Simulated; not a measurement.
**EuSe (rocksalt): exact exchange against the cheap answer (a further series)**

The task here is to estimate one member of a computed series from the others.

Computed with an electronic-structure code (DFT at several levels, plane waves, PAW, unless a step's input says otherwise).

1 further run of the same task is left out (set aside as unsound or not needed).

## Starting point

The structure is cubic, space group Fm-3m (No. 225). The conventional cell has a = 6.178 Å, b = 6.178 Å, c = 6.178 Å, α = 90.00°, β = 90.00°, γ = 90.00°. Eu (site symmetry m-3m) is surrounded by 6 Se at 3.09 Å. Se (site symmetry m-3m) is surrounded by 6 Eu at 3.09 Å.

As a file:

```cif
data_structure
_symmetry_space_group_name_H-M 'Fm-3m'
_symmetry_Int_Tables_number 225
_cell_length_a 6.1780
_cell_length_b 6.1780
_cell_length_c 6.1780
_cell_angle_alpha 90.000
_cell_angle_beta 90.000
_cell_angle_gamma 90.000
_cell_volume 235.80
loop_
_atom_site_label
_atom_site_type_symbol
_atom_site_symmetry_multiplicity
_atom_site_Wyckoff_symbol
_atom_site_fract_x
_atom_site_fract_y
_atom_site_fract_z
_atom_site_occupancy
Eu1 Eu 4 b 0.50000 0.00000 0.00000 1
Se1 Se 4 a 0.00000 0.00000 0.00000 1
```

An earlier run on this cell at PBE+U (U_eff = 6 eV on Eu 4f) gave 1.06 GPa at 29.475 Å³/atom (6×6×6 mesh), mesh gap 0.75 eV, moments in the atoms' spheres Eu 6.89; Se -0.06 μB.

The cell stays fixed from here on.

Levels to run, all on a 4×4×4 mesh: r²SCAN0; HSE06 form (fraction 0.3); ωPBEh. Hardware: 4 threads of Arm Neoverse V2, shared host.

An earlier series ran PBE with U = 6 eV on Eu 4f on this mesh: volume 29.475 Å³/atom, pressure 1.22 GPa, mesh gap 0.74 eV, moments in the atoms' spheres Eu 6.89; Se -0.06 μB.

Set-up of the first run:

Input file input.yaml:

```yaml
crystal:
  lattice:
    - [0.0, 3.0890002107, 3.0890002107]
    - [3.0890002107, 0.0, 3.0890002107]
    - [3.0890002107, 3.0890002107, 0.0]
  atoms:
    - { symbol: Eu, position: [0.5, 0.5, 0.5], spin: 7.58 }
    - { symbol: Se, position: [0.0, 0.0, 0.0] }
basis:
  ecutwfc: 500
  ecutrho_ratio: 4
kpoints:
  mp_grid: { grid: [4, 4, 4] }
hamiltonian:
  xc: r2scan0
scf:
  occupations: { method: gaussian, width: 0.05 }
  n_extra_bands: 13
output:
  forces: true
  stress: true
  eigenvalues: true
  populations: true
  hubbard: { sites: [{ species: Eu, l: f }] }
  dos: { projected: true, de: 0.02 }
magnetization:
  spin_polarized: true
checkpoint:
  read: start.run
  write: ck
  compress: false
  write_wavefunctions: false
  write_every: 100000
```

start.run holds the state of a PBE+U run on this cell.

On the command line:

```bash
> dft run input.yaml --threads 4 --pin off --max-ram 6144MiB --backend cpu --events-out ev --progress --plain --runs-dir out
```

Among the steps run: r²SCAN0; HSE06 form (fraction 0.3); ωPBEh.

One table of the session follows, with a row left open; its other results are not shown here.

| level | gap on the mesh (eV) | pressure (GPa) | largest spin moment (μB) |
| --- | --- | --- | --- |
| PBE with U = 6 eV on Eu 4f (earlier series) | 0.74 | 1.2 | 6.89 |
| r²SCAN0 | ? | ? | ? |
| HSE06 form (fraction 0.3) | 1.24 | 1.0 | 6.92 |
| ωPBEh | 0.82 | 1.1 | 6.91 |

**Question.** Estimate the row for r²SCAN0.

The run gave: gap on the mesh (eV): 1.84; pressure (GPa): 0.9; largest spin moment (μB): 6.93. In the column «gap on the mesh (eV)» it is the highest.

Caveats from the session: Gaps are over this coarse mesh alone, and total energies of different levels can't be compared. The program warned that the SCF threshold is loose for the stress of this hybrid run. Warnings in the runs' records: stability check not made, stress scf threshold loose, stress exchange threshold loose.

Cost: 5 timed runs behind this (inputs of 2 atoms) needed 0.89 to 21 s of wall time each (median 15 s), on 4 threads of Arm Neoverse V2. For example: PBE+U single point (2 runs), 0.89 to 1.1 s each; wPBEh single point, 15 s; r2SCAN0 single point, 21 s. This isn't a like-for-like benchmark. The machines were shared, so the times are rough. The program was a development build.
